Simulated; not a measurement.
SiC:

```
Si C
1.0
     0.00000    2.41751    2.41751
     2.41751    0.00000    2.41751
     2.41751    2.41751    0.00000
Si C
1 1
Direct
  0.00000 0.00000 0.00000
  0.50000 0.50000 0.50000
```

The cell was built by a generator and needn't be a form met in nature.

```yaml
Program: an electronic-structure code
Task: relaxation of cell and atoms
Functional: BLYP
Dispersion: D3(BJ)
Potentials_or_basis: built-in PAW
Cutoff: "420 eV (not typed: the program's choice for these potentials)"
k_mesh: 10 × 10 × 10
Occupations: fermi-dirac, width 0.05 eV
Spin: no spin polarisation
```

At the start: volume 14.13 Å³/atom.

Task: How do energy, volume and symmetry change on relaxing?

Result: It ends after 10 steps and the volume is 8.06 Å³/atom (-43.0 %); space group Fm-3m (No. 225, to 0.05 Å).

Step by step:
| step | energy change (eV) | largest force (eV/Å) | volume (Å³) |
| --- | --- | --- | --- |
| 1 | 0.0000 | 0.0000 | 28.26 |
| 2 | -0.2354 | 0.0000 | 26.20 |
| 3 | -1.0441 | 0.0000 | 22.39 |
| 4 | -1.7615 | 0.0000 | 19.03 |
| 5 | -2.0564 | 0.0000 | 16.03 |
| 6 | -2.0565 | 0.0000 | 16.17 |
| 7 | -2.0567 | 0.0000 | 16.14 |
| 8 | -2.0535 | 0.0000 | 16.14 |
| 9 | -2.0536 | 0.0000 | 16.11 |
| 10 | -2.0535 | 0.0000 | 16.11 |

Final structure:
```yaml
crystal:
  lattice:
    - [0.00000, 2.00469, 2.00469]
    - [2.00469, 0.00000, 2.00469]
    - [2.00469, 2.00469, 0.00000]
  atoms:
    - { symbol: Si, position: [0.00000, 0.00000, 0.00000] }
    - { symbol: C, position: [0.50000, 0.50000, 0.50000] }
```

Caveat: the volume moved by over 15 %; the plane-wave basis is chosen anew once the cell has moved, so the energies of steps on either side of that aren't comparable; the pressure holds a Pulay correction of +0.4 GPa for the finite cutoff; pairwise dispersion overbinds metals, which lowers pressure and volume; the PAW data sets come from PBE, with cores solved anew for the run's functional, which leaves a small shift of forces and pressure.

Timing: the BLYP+D3(BJ) cell relaxation behind this (2 atoms in its input) needed 5.8 s of wall time on 2 threads of Arm Neoverse V1, with a peak memory of 0.29 GiB. Launch command: `dft run input.yaml --threads 2 --pin off --max-ram 5632MiB --backend cpu --events-out ev --progress --plain --runs-dir out`. The host was shared with other jobs. The program was a development build.
